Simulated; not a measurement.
Theory: DFT PBE, scalar-relativistic, plane waves, PAW. Cutoff 420 eV, Γ-centred meshes of about 0.25 Å⁻¹ or finer for metals and 0.3 Å⁻¹ for insulators (2π included), Gaussian smearing. No spin polarisation.

Relaxed structures of MgZrH4, with energies over the first row. Coordination counts H atoms around Mg and Zr (those within 1.25 times the shortest such distance or 1.15 times the sum of covalent radii).

| # | form | sites | V (Å³/atom) | coordination | ΔE (meV/atom) |
| --- | --- | --- | --- | --- | --- |
| 1 | P4/mmm | Mg 1a; Zr 1d; H 4i | 8.9 | Mg 8, Zr 8 | 0 |
| 2 | Cmmm | Mg 2b; Zr 2d; H 4g, 4f | 9.6 | Mg 2, Zr 8 | 149 |

A further structure, relaxed alike:

```cif
data_structure
_symmetry_space_group_name_H-M 'P3m1'
_symmetry_Int_Tables_number 156
_cell_length_a 3.3463
_cell_length_b 3.3463
_cell_length_c 5.8890
_cell_angle_alpha 90.000
_cell_angle_beta 90.000
_cell_angle_gamma 120.000
_cell_volume 57.11
loop_
_atom_site_label
_atom_site_type_symbol
_atom_site_symmetry_multiplicity
_atom_site_Wyckoff_symbol
_atom_site_fract_x
_atom_site_fract_y
_atom_site_fract_z
_atom_site_occupancy
Mg1 Mg 1 a 0.00000 0.00000 0.26249 1
Zr1 Zr 1 c 0.66667 0.33333 0.72822 1
H1 H 1 a 0.00000 0.00000 0.58920 1
H2 H 1 b 0.33333 0.66667 0.81321 1
H3 H 1 c 0.66667 0.33333 0.37682 1
H4 H 1 a 0.00000 0.00000 0.92659 1
```

Task: Place it among the others.

Result: It is the highest, 179 meV/atom above row 1, with space group P3m1 (No. 156) and 9.5 Å³/atom. Counting H atoms around Mg and Zr, this cell has Mg 5, Zr 10 and row 1 has Mg 8, Zr 8. Mg is surrounded by 5 H at 1.92–2.05 Å, 3 H at 3.28 Å, 6 Mg at 3.35 Å and 3 Zr at 3.35 Å; Zr has 7 H at 2.00–2.10 Å, 3 H at 2.26 Å, 6 Zr at 3.35 Å and 3 Mg at 3.35 Å; around H on its first site lie 1 Mg at 1.92 Å, 1 H at 1.99 Å, 3 Zr at 2.10 Å and 6 H at 2.30–2.34 Å; around H on its second site lie 3 Zr at 2.00 Å, 3 H at 2.04 Å and 3 H at 2.34 Å; 2 more sites not described.

For metals, differences of a few meV/atom aren't resolved. With hydrogen, zero-point motion can shift such differences by 10 meV/atom or more. Trial moments fell under 0.15 μB along the way in P4/mmm, Cmmm and P3m1; another start might hold them. With atoms moved at random, row 1 came back. Row 2 and the further cell had no clear such test and can be saddle points.

Wall-clock times, where recorded: PBE single point (3 runs, 6 atoms), 3.2 to 5.6 s each on one thread; PBE cell relaxation (3 runs, 6 atoms), 16 to 46 s each on one thread; PBE phonon run, 98 s on 3 threads. They ran on Intel Xeon 6975P-C (Granite Rapids). Launch command of the longest: `dft run input.yaml --threads 3 --pin off --max-ram 7680MiB --backend cpu --events-out ev --progress --plain --runs-dir out`. Each time covers all that its run computed. The hosts were shared with other jobs. The program was a development build.
